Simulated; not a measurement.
The calculation used an electronic-structure code, DFT PBE, scalar-relativistic, plane waves, PAW. All cells share a 420 eV cutoff and Γ-centred k meshes spaced at most about 0.3 Å⁻¹ (about 0.25 or finer for metals, 2π included). No spin polarisation.

These are static total energies at zero pressure.

Compare these two cells of Ta3TiSi8, each relaxed at this level.

A.

```yaml
crystal:
  lattice:
    - [7.17050, 0.00000, 0.00000]
    - [0.00000, 1.78045, 7.02039]
    - [0.00000, -1.78045, 7.02039]
  atoms:
    - { symbol: Ti, position: [0.00000, 0.10693, 0.10693] }
    - { symbol: Ta, position: [0.25020, 0.89101, 0.89101] }
    - { symbol: Ta, position: [0.74980, 0.89101, 0.89101] }
    - { symbol: Ta, position: [0.50000, 0.10837, 0.10837] }
    - { symbol: Si, position: [0.24720, 0.56067, 0.56067] }
    - { symbol: Si, position: [0.75280, 0.56067, 0.56067] }
    - { symbol: Si, position: [0.00000, 0.44454, 0.44454] }
    - { symbol: Si, position: [0.50000, 0.44348, 0.44348] }
    - { symbol: Si, position: [0.24724, 0.24816, 0.24816] }
    - { symbol: Si, position: [0.75276, 0.24816, 0.24816] }
    - { symbol: Si, position: [0.00000, 0.74668, 0.74668] }
    - { symbol: Si, position: [0.50000, 0.75031, 0.75031] }
```

B.

```yaml
crystal:
  lattice:
    - [4.83371, 0.00000, 0.00000]
    - [1.19450, 4.81481, 0.00000]
    - [1.25800, 1.20580, 7.51004]
  atoms:
    - { symbol: Ti, position: [0.75085, 0.75049, 0.25043] }
    - { symbol: Ta, position: [0.87377, 0.87548, 0.62518] }
    - { symbol: Ta, position: [0.37590, 0.37466, 0.12475] }
    - { symbol: Ta, position: [0.24904, 0.24954, 0.74943] }
    - { symbol: Si, position: [0.39827, 0.69966, 0.79923] }
    - { symbol: Si, position: [0.88487, 0.20582, 0.29506] }
    - { symbol: Si, position: [0.85624, 0.54876, 0.95566] }
    - { symbol: Si, position: [0.36143, 0.04524, 0.45011] }
    - { symbol: Si, position: [0.72989, 0.42560, 0.57348] }
    - { symbol: Si, position: [0.22691, 0.92248, 0.07870] }
    - { symbol: Si, position: [0.77161, 0.07330, 0.92639] }
    - { symbol: Si, position: [0.27121, 0.57897, 0.42157] }
```

Question: Which is lower in energy, and by how much?

Answer: B is lower, by 141 meV/atom. A has space group Amm2 (No. 38), 14.9 Å³/atom and no gap on its mesh; B has space group P1 (No. 1), 14.6 Å³/atom and no gap. Counting Si atoms around Ta and Ti (those within 1.25 times the shortest such distance or 1.15 times the sum of covalent radii, 1.27 where that leaves under three; a plus sign parts nearer from farther groups), A has Ta 8+2, Ti 10 and B has Ta 10, Ti 10. A holds Si–Si nets (shortest 2.41 Å); B holds Si–Si bonds in all directions (shortest 2.51 Å). In A, Ti has 8 Si at 2.59–2.66 Å, 2 Si at 2.89 Å, 4 Ta at 3.52–3.59 Å and 2 Ti at 3.56 Å; Ta on a site of symmetry m is surrounded by 8 Si at 2.63–2.71 Å, 2 Si at 2.97 Å, 1 Ti at 3.52 Å and 5 Ta at 3.54–3.59 Å; Si on a site of symmetry m has 2 Si at 2.41–2.45 Å, 2 Ti at 2.59 Å, 2 Ta at 2.63 Å and 2 Ta at 2.97 Å; 6 more sites not described. In B, Ti is surrounded by 8 Si at 2.58–2.71 Å, 2 Si at 2.90–2.92 Å and 4 Ta at 3.24–3.25 Å; around Ta on its first site lie 10 Si at 2.61–2.93 Å, 1 Ti at 3.24 Å and 3 Ta at 3.24–3.25 Å; Si on its first site has 3 Si at 2.53–2.58 Å, 4 Ta at 2.62–2.71 Å, 2 Si at 2.91 Å, 1 Ta at 2.93 Å and 4 Si at 3.25–3.26 Å; 9 more sites not described. Both come from invented guesses. Checks on B: no imaginary mode at Γ (other wave vectors untested).

These runs have no spin–orbit coupling, which can matter for Ta. Cells relaxed within their symmetry can be saddle points.
